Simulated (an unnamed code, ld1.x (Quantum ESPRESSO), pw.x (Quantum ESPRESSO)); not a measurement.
**Ge: does the ultrasoft potential hold in the solid?**

Ge, ultrasoft, made with ld1.x (Quantum ESPRESSO) 7.5 (PBE, scalar-relativistic). Core [Ar] 3d10, reference 4s2 4p2. Waves: 4s (bound): rcut 1.40, rcutus 1.70 bohr; 4s channel at 1 Ry: rcut 1.40, rcutus 1.70 bohr; 4p (bound): rcut 1.75, rcutus 2.40 bohr; 4p channel at 2.9 Ry: rcut 1.75, rcutus 2.40 bohr; 4d channel at 0.2 Ry: rcut 1.50, rcutus 2.05 bohr. Local part: all-electron potential smoothed inside 1.40 bohr (lloc = -1). Core correction: none. Augmentation charge: built from norm-conserving waves at rcut, not smoothed further.

Crystal test: bcc Ge in pw.x 7.5, no spin, 14³ k-points, Fermi–Dirac smearing 0.01 Ry, cutoffs 40/600 Ry. The reference is all-electron LAPW (unnamed code) with the same functional, mesh and smearing; V0 and B0 come from Birch–Murnaghan fits to the pressures at five volumes. Errors are pseudo minus all-electron; Δ is the rms difference of the E(V) curves that follow from these fits, minima aligned, over ±6 % about the mean V0. Mesh and smearing are coarse, so the numbers serve the comparison and aren't converged zero-temperature values; the lattice is a test structure that the element need not adopt.

| V (Å³/atom) | P all-electron (GPa) | P pseudo (GPa) |
| --- | --- | --- |
| 18.392 | 3.30 | 2.54 |
| 18.876 | 1.36 | 0.64 |
| 19.360 | -0.33 | -1.01 |
| 19.844 | -1.80 | -2.45 |
| 20.328 | -3.08 | -3.71 |

All-electron: a0 = 3.377 Å (V0 = 19.26 Å³/atom), B0 = 64.5 GPa.

Pseudopotential: mean pressure error (GPa): -0.69; a0 (Å): 3.365; a0 error (%): -0.36; B0 error (%): +2.7; Δ (meV/atom): 2.9.

At the middle volume, how do free energy and pressure move when the wave cutoff is lowered (ecutrho held at 600 Ry)?

```json
{"cutoff (Ry)": "18", "shift of F (meV/atom)": "+7.8", "shift of P (GPa)": "+0.04"}
{"cutoff (Ry)": "24", "shift of F (meV/atom)": "+4.0", "shift of P (GPa)": "-0.08"}
{"cutoff (Ry)": "32", "shift of F (meV/atom)": "+0.4", "shift of P (GPa)": "-0.01"}
```

The run at the middle volume (104 k-points, 6 iterations) took about 8.6 s on one core of a shared host (Neoverse-V1, 64 threads, 495 GiB, load 26).
